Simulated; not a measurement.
**AlCu: what a guessed cell relaxes into**

Where does this trial cell of AlCu go when cell and atoms are let free?

Program: an electronic-structure code. Level of theory: DFT PBE, scalar-relativistic, plane waves, PAW. These are calculated values, not measurements.

## 1. The starting structure

It takes space group P-6m2 (No. 187, hexagonal). Conventional cell: a = 2.725 Å, b = 2.725 Å, c = 4.416 Å, α = 90.00°, β = 90.00°, γ = 120.00°. Al (site symmetry -6m2) has 6 Cu at 2.71 Å and 6 Al at 2.72 Å as nearest neighbours. Cu (site symmetry -6m2) has 6 Al at 2.71 Å and 6 Cu at 2.72 Å as nearest neighbours.

Structure file:

```
CELL_PARAMETERS angstrom
2.72480 0.00000 0.00000
-1.36240 2.35974 0.00000
0.00000 0.00000 4.41634
ATOMIC_POSITIONS crystal
Al 0.66667 0.33333 0.50000
Cu 0.33333 0.66667 0.00000
```

The start is an ordering of an alloy on its end members' structure types: elements ordered on the sites of the Mg type, Cu/Al on Mg (P-6m2, No. 187).

## 2. Probe: one point on a coarse mesh

Contents of input.yaml:

```yaml
crystal:
  lattice:
    - [2.72479505, 0.0, 0.0]
    - [-1.36239753, 2.35974173, 0.0]
    - [0.0, 0.0, 4.41633883]
  atoms:
    - { symbol: Al, position: [0.66666667, 0.33333333, 0.5] }
    - { symbol: Cu, position: [0.33333333, 0.66666667, 0.0] }
basis:
  ecutwfc: 420
kpoints:
  mp_grid: { grid: [6, 6, 4] }
hamiltonian:
  xc: pbe
scf:
  occupations: { method: gaussian, width: 0.1 }
  lower_state_search: "off"
output:
  forces: true
  stress: true
  eigenvalues: true
```

Launch:

```console
$ dft run input.yaml --threads 1 --pin off --max-ram 2560MiB --backend cpu --events-out ev --progress --plain --runs-dir out
```

What it wrote, shortened:

```text
[...]
SCF converged after 6 iterations
Free energy (F): -7162.797180 eV
[...]
E sigma→0 (E₀):  -7162.794424 eV
Entropy (-TS):   -0.005512 eV (-2.756 meV/atom)
Fermi energy:    11.558109 eV
[...]
--- Forces (eV/Å), atoms counted from 1 ---
  atom   1  Al    -0.00000000    -0.00000000     0.00000000
  atom   2  Cu    -0.00000000     0.00000000     0.00000000
[...]
--- Stress (GPa, compression-positive) ---
        0.858493       0.000000       0.000000
        0.000000       0.858493       0.000000
        0.000000       0.000000     -12.308582
  P = ⅓ Tr σ = -3.5305 GPa (-35.305 kbar)
--- Band table (eV; the first three rows and the last of 21) ---
  k-point 0: bands = ["-101.3528", "-58.8239", "-58.6489", "-58.6489", "0.9685", "6.9224", "8.4216", "8.5152", "8.5152", "8.9365", "8.9365", "11.0958", "24.8382", "24.8382", "26.2476"]
[...]
```

Run time: 1.2 s. Hardware: 1 thread of Intel Xeon at 2.70GHz, shared host; peak memory 0.3 GiB.

From the probe: pressure -3.5 GPa, largest force 0.00 eV/Å, gap on this mesh none (metal). The coarse relaxation is skipped.

## 3. Relaxation on the finer mesh

Changes to input.yaml since step 2:

```diff
@@ -11,3 +11,3 @@
 kpoints:
-  mp_grid: { grid: [6, 6, 4] }
+  mp_grid: { grid: [24, 24, 12] }
 hamiltonian:
@@ -16,3 +16,2 @@
   occupations: { method: gaussian, width: 0.1 }
-  lower_state_search: "off"
 output:
@@ -21 +20,6 @@
   eigenvalues: true
+relax:
+  adjacent_minimum: "off"
+  f_tol: 0.01
+  max_steps: 80
+  cell: { stress_tol: 0.05 }
```

Launch:

```console
$ dft run input.yaml --threads 1 --pin off --max-ram 2560MiB --backend cpu --events-out ev --progress --plain --runs-dir out
```

What it wrote:

```text
Warning: RAYON_NUM_THREADS=1 ignored (pool sized by the plan → 1); use --threads N
Engine: dft, x86_64-unknown-linux-gnu
Pseudopotentials: kind: paw
Pseudopotential: Al, paw, valence charge 3, recommended cutoff 420 eV (normal), Al.paw
Pseudopotential: Cu, paw, valence charge 19, recommended cutoff 420 eV (normal), Cu.paw
Functional definition: PBE
  parameter kappa = 0.804
  parameter beta = 0.06672455060314922
  exchange = pbe_x(kappa = kappa, mu = beta*pi^2/3)
  correlation = pbe_c(beta = beta)
Crystal: 2 atoms, lattice volume = 28.396 Å³
Basis set: ecut = 420 eV, 549 PW (Γ), exchange–correlation on 40×40×60 points (8 copies of the dense FFT grid, shifted against one another)
Bands: 15, of which v1, the nominal top of the filled ones, is band 11 counted from 1 (10 counted from 0)
Symmetry: 12 space group operations
Space group: P-6m2 (ITA 187), of the structure as read, at distance tolerance 3.1e-5 Å
k-points: 427 of 6912 (time reversal used)
Non-local potential: Al, projectors of the file, l = 0: 2, l = 1: 2, l = 2: 1
Non-local potential: Cu, projectors of the file, l = 0: 3, l = 1: 2, l = 2: 3, l = 3: 1
PAW form: soft (Blöchl's): semilocal exchange-correlation on the pseudo side does not see the compensation charge
PAW one-centre angular grid: Al, 110 points (default); XC on 64 Gauss nodes
PAW one-centre angular grid: Cu, 590 points (default); XC on 64 Gauss nodes
Initial density: superposition of atomic densities (neutral atoms: chi_scale 0, normalization atom), corrected by the library's trained network
Initial wavefunctions: pseudopotential atomic-orbital guess
Functional: x = pbe(κ = 0.804, μ = 0.2195149727645171), c = pbe(β = 0.06672455060314922)
SCF iter   1: F=—  HF=-7162.848266 eV  |F-HF|=—  |Δ(HF+E_count)|=         —  Δρ=3.79e-3  dr2=2.57e-3  ethr=1.77e-3  ⟨swp⟩=4.3  Hψ=29133  notcnv=0
preconditioner: auto → none  [metal: Δε(μ)=0.038 eV  Ē_g=9.250 eV  σ=0.100 eV  W_gap=0.21  n_scr=2 (ndim 8)  ℏωp=26.1 eV  f_vac=0.000  D(μ)=0.56/eV (n_scr^D=2)  sad-step TF]
SCF iter   2: F=—  HF=-7162.848009 eV  |F-HF|=—  |Δ(HF+E_count)|=   2.57e-4  Δρ=1.32e-3  dr2=3.56e-4  ethr=1.17e-5  ⟨swp⟩=2.4  Hψ=12708  notcnv=0
SCF iter   3: F=—  HF=-7162.847987 eV  |F-HF|=—  |Δ(HF+E_count)|=   2.22e-5  Δρ=5.78e-4  dr2=6.17e-5  ethr=1.62e-6  ⟨swp⟩=2.0  Hψ=9341  notcnv=0
SCF iter   4: F=—  HF=-7162.847981 eV  |F-HF|=—  |Δ(HF+E_count)|=   5.93e-6  Δρ=5.85e-5  dr2=5.07e-7  ethr=2.81e-7  ⟨swp⟩=2.1  Hψ=8461  notcnv=0
SCF iter   5: F=—  HF=-7162.847982 eV  |F-HF|=—  |Δ(HF+E_count)|=   7.50e-7  Δρ=2.06e-5  dr2=2.07e-7  ethr=2.30e-9  ⟨swp⟩=2.0  Hψ=9961  notcnv=0
SCF iter   6: F=-7162.847981 eV  HF=-7162.847981 eV  |F-HF|=8.94e-10  |Δ(HF+E_count)|=   8.37e-8  Δρ=3.90e-6  dr2=1.77e-9  ethr=4.55e-10  ⟨swp⟩=4.5  Hψ=23097  notcnv=0
SCF 1 converged in 6 iterations: F = -7162.847981 eV  dr2 = 1.77e-9
relax step   1: F+E_penalty+E_count = -7162.84798143 eV  Δ(F+E_penalty+E_count) = +0.000e0 eV  max|allowed force component| = 5.551e-17 eV/Å  Δτ_max = 0.0000 Å  P = -3.465 GPa  Ω = 28.396 Å³  (6 SCF iters, dr2 threshold 1.00e-7 eV, accepted)
Crystal: 2 atoms, lattice volume = 27.644 Å³
Basis set: ecut = 420 eV, 537 PW (Γ), exchange–correlation on 40×40×60 points (8 copies of the dense FFT grid, shifted against one another)
Initial density: handed on by an earlier stage of this run
Initial wavefunctions: those handed on with the density
iter 1 solved again at ethr=1.75e-4 eV; its pass at ethr=3.10e-3 eV (dr2=3.85e-2 eV) is discarded
SCF iter   1: F=—  HF=-7162.914161 eV  |F-HF|=—  |Δ(HF+E_count)|=         —  Δρ=1.35e-2  dr2=3.86e-2  ethr=1.75e-4  ⟨swp⟩=1.2  Hψ=39479  notcnv=0
preconditioner: auto → none  [metal: Δε(μ)=0.035 eV  Ē_g=9.331 eV  σ=0.100 eV  W_gap=0.19  n_scr=2 (ndim 8)  ℏωp=26.4 eV  f_vac=0.000  D(μ)=0.43/eV (n_scr^D=2)]
SCF iter   2: F=—  HF=-7162.908148 eV  |F-HF|=—  |Δ(HF+E_count)|=   6.01e-3  Δρ=1.93e-3  dr2=1.11e-3  ethr=1.75e-4  ⟨swp⟩=2.2  Hψ=9804  notcnv=0
SCF iter   3: F=—  HF=-7162.907613 eV  |F-HF|=—  |Δ(HF+E_count)|=   5.35e-4  Δρ=1.42e-3  dr2=4.39e-4  ethr=5.03e-6  ⟨swp⟩=2.3  Hψ=10366  notcnv=0
SCF iter   4: F=—  HF=-7162.907536 eV  |F-HF|=—  |Δ(HF+E_count)|=   7.65e-5  Δρ=1.72e-4  dr2=3.59e-6  ethr=1.99e-6  ⟨swp⟩=2.0  Hψ=8531  notcnv=0
SCF iter   5: F=—  HF=-7162.907549 eV  |F-HF|=—  |Δ(HF+E_count)|=   1.26e-5  Δρ=4.76e-5  dr2=2.30e-7  ethr=1.63e-8  ⟨swp⟩=2.3  Hψ=9275  notcnv=0
SCF iter   6: F=-7162.907549 eV  HF=-7162.907549 eV  |F-HF|=7.77e-9  |Δ(HF+E_count)|=   1.69e-7  Δρ=5.81e-6  dr2=5.50e-9  ethr=9.09e-10  ⟨swp⟩=5.1  Hψ=28974  notcnv=0
SCF 2 converged in 6 iterations: F = -7162.907549 eV  dr2 = 5.50e-9
relax step   2: F+E_penalty+E_count = -7162.90754924 eV  Δ(F+E_penalty+E_count) = -5.957e-2 eV  max|allowed force component| = 6.939e-17 eV/Å  Δτ_max = 0.0000 Å  P = -1.163 GPa  Ω = 27.644 Å³  energy of the carried Pulay correction = +3.363e-4 eV  (6 SCF iters, dr2 threshold 2.00e-7 eV, accepted)
Crystal: 2 atoms, lattice volume = 27.220 Å³
Basis set: ecut = 420 eV, 553 PW (Γ), exchange–correlation on 40×40×60 points (8 copies of the dense FFT grid, shifted against one another)
iter 1 solved again at ethr=9.24e-5 eV; its pass at ethr=3.10e-3 eV (dr2=2.03e-2 eV) is discarded
SCF iter   1: F=—  HF=-7162.939760 eV  |F-HF|=—  |Δ(HF+E_count)|=         —  Δρ=1.05e-2  dr2=2.04e-2  ethr=9.24e-5  ⟨swp⟩=1.6  Hψ=46913  notcnv=0
preconditioner: auto → none  [metal: Δε(μ)=0.008 eV  Ē_g=9.491 eV  σ=0.100 eV  W_gap=0.05  n_scr=8 (ndim 8)  ℏωp=26.6 eV  f_vac=0.000  D(μ)=0.55/eV (n_scr^D=2)]
SCF iter   2: F=—  HF=-7162.936384 eV  |F-HF|=—  |Δ(HF+E_count)|=   3.38e-3  Δρ=1.87e-3  dr2=6.09e-4  ethr=9.24e-5  ⟨swp⟩=2.1  Hψ=9432  notcnv=0
SCF iter   3: F=—  HF=-7162.936050 eV  |F-HF|=—  |Δ(HF+E_count)|=   3.34e-4  Δρ=1.16e-3  dr2=2.70e-4  ethr=2.77e-6  ⟨swp⟩=2.0  Hψ=10787  notcnv=0
SCF iter   4: F=—  HF=-7162.936009 eV  |F-HF|=—  |Δ(HF+E_count)|=   4.06e-5  Δρ=1.02e-4  dr2=1.18e-6  ethr=1.23e-6  ⟨swp⟩=1.9  Hψ=8853  notcnv=0
SCF iter   5: F=—  HF=-7162.936024 eV  |F-HF|=—  |Δ(HF+E_count)|=   1.46e-5  Δρ=2.04e-5  dr2=6.80e-8  ethr=5.37e-9  ⟨swp⟩=2.0  Hψ=10750  notcnv=0
SCF iter   6: F=-7162.936024 eV  HF=-7162.936024 eV  |F-HF|=1.43e-10  |Δ(HF+E_count)|=   1.77e-8  Δρ=2.39e-6  dr2=4.12e-10  ethr=3.09e-10  ⟨swp⟩=3.7  Hψ=27992  notcnv=0
SCF 3 converged in 6 iterations: F = -7162.936024 eV  dr2 = 4.12e-10
relax step   3: F+E_penalty+E_count = -7162.93602414 eV  Δ(F+E_penalty+E_count) = -2.847e-2 eV  max|allowed force component| = 2.082e-16 eV/Å  Δτ_max = 0.0000 Å  P = +1.155 GPa  Ω = 27.220 Å³  energy of the carried Pulay correction = +5.087e-4 eV  (6 SCF iters, dr2 threshold 2.00e-7 eV, accepted)
Crystal: 2 atoms, lattice volume = 27.528 Å³
iter 1 solved again at ethr=2.45e-5 eV; its pass at ethr=3.10e-3 eV (dr2=5.40e-3 eV) is discarded
SCF iter   1: F=—  HF=-7162.938550 eV  |F-HF|=—  |Δ(HF+E_count)|=         —  Δρ=5.08e-3  dr2=5.42e-3  ethr=2.45e-5  ⟨swp⟩=2.1  Hψ=42918  notcnv=0
preconditioner: auto → none  [metal: Δε(μ)=0.017 eV  Ē_g=9.513 eV  σ=0.100 eV  W_gap=0.10  n_scr=8 (ndim 8)  ℏωp=26.5 eV  f_vac=0.000  D(μ)=0.51/eV (n_scr^D=2)]
SCF iter   2: F=—  HF=-7162.937663 eV  |F-HF|=—  |Δ(HF+E_count)|=   8.88e-4  Δρ=5.63e-4  dr2=8.11e-5  ethr=2.45e-5  ⟨swp⟩=2.3  Hψ=8792  notcnv=0
SCF iter   3: F=—  HF=-7162.937607 eV  |F-HF|=—  |Δ(HF+E_count)|=   5.61e-5  Δρ=4.14e-4  dr2=4.13e-5  ethr=3.69e-7  ⟨swp⟩=2.3  Hψ=11261  notcnv=0
SCF iter   4: F=—  HF=-7162.937598 eV  |F-HF|=—  |Δ(HF+E_count)|=   8.70e-6  Δρ=5.13e-5  dr2=2.57e-7  ethr=1.88e-7  ⟨swp⟩=2.0  Hψ=8663  notcnv=0
iter 5 did not close the SCF: its close was put off for the readings that it lacked (scf_convergence_deferred on its scf_iter line)
SCF iter   5: F=-7162.937598 eV  HF=-7162.937598 eV  |F-HF|=3.55e-8  |Δ(HF+E_count)|=   2.17e-7  Δρ=1.67e-5  dr2=2.00e-8  ethr=1.17e-9  ⟨swp⟩=2.0  Hψ=10204  notcnv=0
SCF iter   6: F=-7162.937598 eV  HF=-7162.937598 eV  |F-HF|=3.95e-10  |Δ(HF+E_count)|=   4.11e-8  Δρ=9.93e-7  dr2=2.51e-10  ethr=9.08e-11  ⟨swp⟩=3.0  Hψ=25721  notcnv=0
SCF 4 converged in 6 iterations: F = -7162.937598 eV  dr2 = 2.51e-10
relax step   4: F+E_penalty+E_count = -7162.93759815 eV  Δ(F+E_penalty+E_count) = -1.574e-3 eV  max|allowed force component| = 1.018e-16 eV/Å  Δτ_max = 0.0000 Å  P = -0.315 GPa  Ω = 27.528 Å³  energy of the carried Pulay correction = +3.634e-4 eV  (6 SCF iters, dr2 threshold 2.00e-7 eV, accepted)
Crystal: 2 atoms, lattice volume = 27.458 Å³
iter 1 solved again at ethr=1.15e-6 eV; its pass at ethr=3.10e-3 eV (dr2=2.53e-4 eV) is discarded
SCF iter   1: F=—  HF=-7162.937762 eV  |F-HF|=—  |Δ(HF+E_count)|=         —  Δρ=1.10e-3  dr2=2.60e-4  ethr=1.15e-6  ⟨swp⟩=2.0  Hψ=38548  notcnv=0
preconditioner: auto → none  [metal: Δε(μ)=0.018 eV  Ē_g=9.483 eV  σ=0.100 eV  W_gap=0.10  n_scr=8 (ndim 8)  ℏωp=26.5 eV  f_vac=0.000  D(μ)=0.52/eV (n_scr^D=2)]
SCF iter   2: F=—  HF=-7162.937724 eV  |F-HF|=—  |Δ(HF+E_count)|=   3.80e-5  Δρ=1.04e-4  dr2=4.24e-6  ethr=1.15e-6  ⟨swp⟩=2.6  Hψ=9005  notcnv=0
SCF iter   3: F=—  HF=-7162.937733 eV  |F-HF|=—  |Δ(HF+E_count)|=   8.80e-6  Δρ=8.36e-5  dr2=1.69e-6  ethr=1.93e-8  ⟨swp⟩=2.6  Hψ=10519  notcnv=0
iter 4 did not close the SCF: its close was put off for the readings that it lacked (scf_convergence_deferred on its scf_iter line)
SCF iter   4: F=-7162.937733 eV  HF=-7162.937733 eV  |F-HF|=5.58e-9  |Δ(HF+E_count)|=   3.38e-7  Δρ=1.18e-5  dr2=1.35e-8  ethr=7.69e-9  ⟨swp⟩=2.0  Hψ=8731  notcnv=0
iter 5 did not close the SCF: its close was put off for the readings that it lacked (scf_convergence_deferred on its scf_iter line)
SCF iter   5: F=-7162.937733 eV  HF=-7162.937733 eV  |F-HF|=1.17e-9  |Δ(HF+E_count)|=   8.88e-9  Δρ=3.03e-6  dr2=6.13e-10  ethr=6.13e-11  ⟨swp⟩=2.0  Hψ=10895  notcnv=0
SCF iter   6: F=-7162.937733 eV  HF=-7162.937733 eV  |F-HF|=1.18e-11  |Δ(HF+E_count)|=   1.48e-9  Δρ=1.85e-7  dr2=9.47e-12  ethr=2.79e-12  ⟨swp⟩=2.0  Hψ=20935  notcnv=0
SCF 5 converged in 6 iterations: F = -7162.937733 eV  dr2 = 9.47e-12
relax step   5: F+E_penalty+E_count = -7162.93773286 eV  Δ(F+E_penalty+E_count) = -1.347e-4 eV  max|allowed force component| = 8.327e-17 eV/Å  Δτ_max = 0.0000 Å  P = -0.006 GPa  Ω = 27.458 Å³  energy of the carried Pulay correction = +3.967e-4 eV  (6 SCF iters, dr2 threshold 2.00e-7 eV, accepted)
Initial wavefunctions: pseudopotential atomic-orbital guess (no wavefunctions were taken with the density)
iter 1 solved again at ethr=1.40e-8 eV; its pass at ethr=3.10e-3 eV (dr2=3.07e-6 eV) is discarded
SCF iter   1: F=—  HF=-7162.937183 eV  |F-HF|=—  |Δ(HF+E_count)|=         —  Δρ=5.98e-4  dr2=2.88e-6  ethr=1.40e-8  ⟨swp⟩=3.0  Hψ=47417  notcnv=0
preconditioner: auto → none  [metal: Δε(μ)=0.016 eV  Ē_g=9.492 eV  σ=0.100 eV  W_gap=0.09  n_scr=8 (ndim 8)  ℏωp=26.5 eV  f_vac=0.000  D(μ)=0.52/eV (n_scr^D=2)]
SCF iter   2: F=—  HF=-7162.937409 eV  |F-HF|=—  |Δ(HF+E_count)|=   2.26e-4  Δρ=3.07e-4  dr2=1.44e-6  ethr=1.31e-8  ⟨swp⟩=2.0  Hψ=8995  notcnv=0
SCF iter   3: F=—  HF=-7162.937481 eV  |F-HF|=—  |Δ(HF+E_count)|=   7.18e-5  Δρ=7.00e-5  dr2=5.09e-7  ethr=6.54e-9  ⟨swp⟩=2.0  Hψ=9058  notcnv=0
SCF iter   4: F=—  HF=-7162.937482 eV  |F-HF|=—  |Δ(HF+E_count)|=   1.00e-6  Δρ=1.21e-5  dr2=3.05e-9  ethr=2.32e-9  ⟨swp⟩=2.1  Hψ=9162  notcnv=0
SCF iter   5: F=—  HF=-7162.937482 eV  |F-HF|=—  |Δ(HF+E_count)|=   1.08e-7  Δρ=6.68e-7  dr2=7.80e-11  ethr=1.39e-11  ⟨swp⟩=2.5  Hψ=10323  notcnv=0
SCF iter   6: F=-7162.937482 eV  HF=-7162.937482 eV  |F-HF|=1.82e-12  |Δ(HF+E_count)|=  5.46e-12  Δρ=8.31e-8  dr2=9.49e-13  ethr=1.00e-12  ⟨swp⟩=5.1  Hψ=25330  notcnv=0
SCF 6 converged in 6 iterations: F = -7162.937482 eV  dr2 = 9.49e-13
relax step   6: F+E_penalty+E_count = -7162.93748213 eV  Δ(F+E_penalty+E_count) = +2.507e-4 eV  max|allowed force component| = 6.014e-17 eV/Å  Δτ_max = 0.0000 Å  P = +0.008 GPa  Ω = 27.458 Å³  stress off target by 1.89e-2 GPa  SCF on the basis re-selected at this cell (its energy is not comparable with the rows above)  (6 SCF iters)
basis re-selected at this cell: Δ(F+E_penalty+E_count) = +2.507e-4 eV, ΔP = +0.014 GPa vs the last step (what re-selecting the basis moved, of the pressure what is left beyond the Pulay correction that the steps carried, after the strain that the cell walked since its last selection, with what the two solves' SCF thresholds leave and, on support functions, any second-order correction that the steps lacked; it is no measure of the basis error at this ecutwfc). This SCF's stress stands 1.89e-2 GPa from its target on what of the cell is left free (relax.cell.stress_tol is 5.00e-2 GPa) and its largest allowed force component is 6.01e-17 eV/Å (relax.f_tol is 1.00e-2 eV/Å): within both
SCF converged after 6 iterations
Free energy (F): -7162.937482 eV
Harris-Foulkes:  -7162.937482 eV  (|F-HF|=1.82e-12)
Internal energy: -7162.934883 eV  (E = F + TS)
E sigma→0 (E₀):  -7162.936183 eV
Entropy (-TS):   -0.002599 eV (-1.299 meV/atom)
Fermi energy:    12.484844 eV
--- Per-component energies (eV) ---
  E_band       = -435.737644
  E_kinetic    = 323.167376
  E_local      = -5483.370469  (includes V_loc(G=0)·N_el)
  E_nonlocal   = 399.324556
  E_hartree    = 2462.504379
  E_xc         = -129.690942
  E_vxc        = -145.054208  (∫ρ·V_xc dr)
  E_paw        = -2129.866225  (= ΣΔE_a)
  E_vpaw       = -454.814035  (= ΣTr[D̂ρ^β])
  E_aug_tail   = 0.000308  (compensation charges beyond the density's cutoff)
  E_ewald      = -2605.003867
  E_smearing   = -0.002599  (= −TS)
  E_closure    = 0.000000  (closes the sum)
  Σ components = -7162.937482   (vs F -7162.937482, Δ=0.00e0)
--- Forces (eV/Å), atoms counted from 1 ---
  atom   1  Al     0.00000000    -0.00000000     0.00000000
  atom   2  Cu    -0.00000000     0.00000000     0.00000000
  max |Σ_I F_I| component: 1.02e-16 eV/Å
--- Stress (GPa, compression-positive) ---
        0.018914       0.000000       0.000000
        0.000000       0.018914       0.000000
        0.000000       0.000000      -0.012765
  P = ⅓ Tr σ = 0.0084 GPa (0.084 kbar)
--- Band table (eV; the first three rows and the last of 427) ---
  k-point 0: bands = ["-101.0487", "-58.5231", "-58.3462", "-58.3462", "1.2987", "7.5012", "8.8108", "8.8108", "9.1521", "9.1521", "9.6862", "12.8884", "24.3000", "24.3000", "25.6394"]
  k-point 1: bands = ["-101.0487", "-58.5231", "-58.3462", "-58.3462", "1.3603", "7.3877", "8.8112", "8.8112", "9.1499", "9.1499", "9.3443", "13.4481", "24.3641", "24.3641", "25.6519"]
  k-point 2: bands = ["-101.0487", "-58.5231", "-58.3462", "-58.3462", "1.5433", "6.9784", "8.8120", "8.8120", "8.8267", "9.1438", "9.1438", "14.6864", "24.5501", "24.5501", "25.6874"]
  k-point 426: bands = ["-101.0459", "-58.5197", "-58.3660", "-58.3659", "7.7988", "7.8107", "8.2980", "8.6402", "8.8152", "10.3108", "12.4073", "13.4054", "14.0127", "14.2735", "14.3202"]
--- Relaxed structure (5 steps of the walk, 5 accepted, 1 SCFs on fresh bases) ---
  F+E_penalty+E_count = -7162.93748213 eV   max|allowed force component| = 6.014e-17 eV/Å   (the final SCF, on the basis selected at the relaxed cell)
  cell:  # Å, volume = 27.4580 Å³
    - [2.789197227940023, 2.9549814616784536e-9, 0.0]
    - [-1.3945986165291004, 2.415515654083705, 0.0]
    - [0.0, 0.0, 4.075488576469872]
  atoms:
    - { symbol: Al, position: [0.6666666666666666, 0.3333333333333333, 0.49999999999999994] }
    - { symbol: Cu, position: [0.33333333333333326, 0.6666666666666665, 0.0] }
```

It took 97 s on 1 thread of Intel Xeon at 2.70GHz, shared host; peak memory 0.54 GiB.

The steps of the relaxation:

| step | energy from step 1 (eV/cell) | largest force component (eV/Å) | pressure (GPa) | volume (Å³) |
| --- | --- | --- | --- | --- |
| 1 | 0.0000 | 0.0000 | -3.46 | 28.40 |
| 2 | -0.0596 | 0.0000 | -1.16 | 27.64 |
| 3 | -0.0880 | 0.0000 | 1.15 | 27.22 |
| 4 | -0.0896 | 0.0000 | -0.32 | 27.53 |
| 5 | -0.0898 | 0.0000 | -0.01 | 27.46 |
| 6 | -0.0895 | 0.0000 | 0.01 | 27.46 |

Step 1 is the start. Step 6 repeats the geometry before it on a plane-wave basis chosen anew for that cell, so its energy need not be comparable with the rows above.

|  | before | after | change |
| --- | --- | --- | --- |
| a (Å) | 2.725 | 2.789 | +2.4 % |
| b (Å) | 2.725 | 2.789 | +2.4 % |
| c (Å) | 4.416 | 4.075 | -7.7 % |
| volume (Å³/atom) | 14.20 | 13.73 | -3.3 % |
| shortest distance (Å) | 2.711 | 2.597 | -4.2 % |
| space group (0.01 Å) | P-6m2 | P-6m2 | same |

The run keeps the 12 symmetry operations of the start, so it could not have lowered the symmetry.

## 4. Outcome

```
                              quantity                                                                       value
symmetry at the end (tolerance 0.05 Å)                                                 space group P-6m2 (No. 187)
                     conventional cell  a = 2.789 Å, b = 2.789 Å, c = 4.075 Å, α = 90.00°, β = 90.00°, γ = 120.00°
                                volume                                                               13.73 Å³/atom
              energy over the elements                                                               -0.13 eV/atom
                       gap on the mesh                                                                none (metal)
```

The space group P-6m2 (No. 187) is kept, and the volume per atom shrinks by 3.3 % from the first guess. A negative formation energy is needed for stability but isn't enough; other structures and compounds were not set against it here. No finished test with a distortion of lower symmetry is shown, so the end may be a saddle point.
